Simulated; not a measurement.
The calculation used DFT PBE, scalar-relativistic, plane waves, PAW. All cells share a 420 eV cutoff and Γ-centred k meshes spaced at most about 0.3 Å⁻¹ (about 0.25 or finer for metals, 2π included). No spin polarisation.

All energies are static (0 K, no zero-point motion).

Compare these two cells of Sb₂O, each relaxed at this level.

A.

```cif
data_structure
_symmetry_space_group_name_H-M 'P4_2/mnm'
_symmetry_Int_Tables_number 136
_cell_length_a 6.5620
_cell_length_b 6.5620
_cell_length_c 3.1201
_cell_angle_alpha 90.000
_cell_angle_beta 90.000
_cell_angle_gamma 90.000
_cell_volume 134.35
loop_
_atom_site_label
_atom_site_type_symbol
_atom_site_symmetry_multiplicity
_atom_site_Wyckoff_symbol
_atom_site_fract_x
_atom_site_fract_y
_atom_site_fract_z
_atom_site_occupancy
Sb1 Sb 4 f 0.21988 0.21988 0.00000 1
O1 O 2 a 0.00000 0.00000 0.00000 1
```

B.

```cif
data_structure
_symmetry_space_group_name_H-M 'P4/nmm:1'
_symmetry_Int_Tables_number 129
_cell_length_a 4.2067
_cell_length_b 4.2067
_cell_length_c 7.6075
_cell_angle_alpha 90.000
_cell_angle_beta 90.000
_cell_angle_gamma 90.000
_cell_volume 134.62
loop_
_atom_site_label
_atom_site_type_symbol
_atom_site_symmetry_multiplicity
_atom_site_Wyckoff_symbol
_atom_site_fract_x
_atom_site_fract_y
_atom_site_fract_z
_atom_site_occupancy
Sb1 Sb 2 c 0.50000 0.00000 0.13916 1
Sb2 Sb 2 b 0.50000 0.50000 0.50000 1
O1 O 2 a 0.00000 0.00000 0.00000 1
```

Problem. Which form is favoured at zero pressure, and by what margin per atom?

Solution. B is lower, by 171 meV/atom. A has space group P4_2/mnm (No. 136), 22.4 Å³/atom and no gap on its mesh; B has space group P4/nmm (No. 129), 22.4 Å³/atom and no gap. Counting O atoms around Sb (those within 1.25 times the shortest such distance or 1.15 times the sum of covalent radii, 1.27 where that leaves under three; the shortest distance is added where it exceeds 1.18 times the sum of covalent radii; a slash parts the counts of unlike sites), A has Sb 1 and B has Sb 2 from 3.8 Å/4. B holds Sb–Sb nets (shortest 2.97 Å); in A the shortest Sb–Sb distance is 3.12 Å, near bonding range too. In A, around Sb lies 1 O at 2.04 Å; O is surrounded by 2 Sb at 2.04 Å. In B, Sb on a site of symmetry 4mm is surrounded by 4 O at 2.35 Å; around Sb on a site of symmetry -4m2 lie 4 Sb at 2.97 Å; around O lie 4 Sb at 2.35 Å and 4 O at 2.97 Å. Both come from invented guesses. The lowest form computed isn't among them: it has space group I4/mmm (No. 139), 25.8 Å³/atom and lies 7 meV/atom below the best shown.

No dispersion correction is applied, so the spacing and binding between layers, chains or molecules are poorly described (P4_2/mnm), and this can change margins and order among such cells. These runs have no spin–orbit coupling, which can matter for Sb. Cells relaxed within their symmetry can be saddle points. Some structure types and database cells were kept out of the candidates from the start, so a known form may be missing.
